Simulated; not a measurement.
The calculation used an electronic-structure code, DFT PBE, scalar-relativistic, plane waves, PAW. Cutoff 420 eV, Γ-centred meshes of about 0.25 Å⁻¹ or finer for metals and 0.3 Å⁻¹ for insulators (2π included), Gaussian smearing. No spin polarisation.

These are static total energies at zero pressure.

Two relaxed structures of Mg3Te2O:

A.

Space group Imm2 (No. 44). a = 4.203 Å, b = 13.114 Å, c = 5.335 Å, α = 90.00°, β = 90.00°, γ = 90.00°
| atom | site | symmetry | x | y | z |
| --- | --- | --- | --- | --- | --- |
| Mg | 4d | m.. | 0.0000 | 0.1317 | 0.1803 |
| Mg | 2b | mm2 | 0.5000 | 0.0000 | 0.8528 |
| Te | 4d | m.. | 0.5000 | 0.1606 | 0.5089 |
| O | 2a | mm2 | 0.0000 | 0.0000 | 0.9988 |

B.

Space group P-62m (No. 189). a = 7.261 Å, b = 7.261 Å, c = 6.387 Å, α = 90.00°, β = 90.00°, γ = 120.00°
```tsv
atom	site	symmetry	x	y	z
Mg	3f	m2m	0.7368	0.0000	0.0000
Te	2c	-6..	0.3333	0.6667	0.0000
O	1a	-62m	0.0000	0.0000	0.0000
```

Problem. Which is lower in energy, and by how much?

Solution. A is lower, by 165 meV/atom. A has space group Imm2 (No. 44), 24.5 Å³/atom and a gap of 0.51 eV on its mesh; B has space group P-62m (No. 189), 48.6 Å³/atom and a gap of 1.54 eV. Counting O or Te atoms around Mg (for each partner element, those within 1.25 times its shortest distance or 1.15 times the sum of covalent radii, where it is the nearest in units of that sum or under 1.3), A has Mg 4 and B has Mg 3. In A, around Mg on a site of symmetry m lie 1 O at 1.98 Å and 3 Te at 2.76–2.87 Å; Te has 4 Mg at 2.76–2.87 Å; around O lie 2 Mg at 1.98 Å and 2 Mg at 2.24 Å; 1 more site not described. In B, Mg has 1 O at 1.91 Å and 2 Te at 2.71 Å; Te has 3 Mg at 2.71 Å; O is surrounded by 3 Mg at 1.91 Å. Both come from trial cells of a structure search, whose lowest cell (Cmcm, 22.9 Å³/atom) lies 136 meV/atom below the lower of the two.

Weakly bound directions are ill-defined at this level, which has no dispersion term (P-62m), and this can change margins and order among such cells. Spin–orbit coupling, which can matter for Te, is left out. Kohn–Sham gaps at this level usually fall short of measured ones. The missing spin–orbit coupling can work the other way here. Cells relaxed within their symmetry can be saddle points. Some structure types and database cells were kept out of the candidates from the start, so a known form may be missing.

Timing: 3 of the runs behind this (PBE cell relaxation; inputs of 6 to 12 atoms) took 56 s to 15 min of wall time each, on one thread of Arm Neoverse V1. Launch command: `dft run input.yaml --threads 1 --pin off --max-ram 2560MiB --backend cpu --events-out ev --progress --plain --runs-dir out`. The hosts were shared with other jobs. The program was a development build.
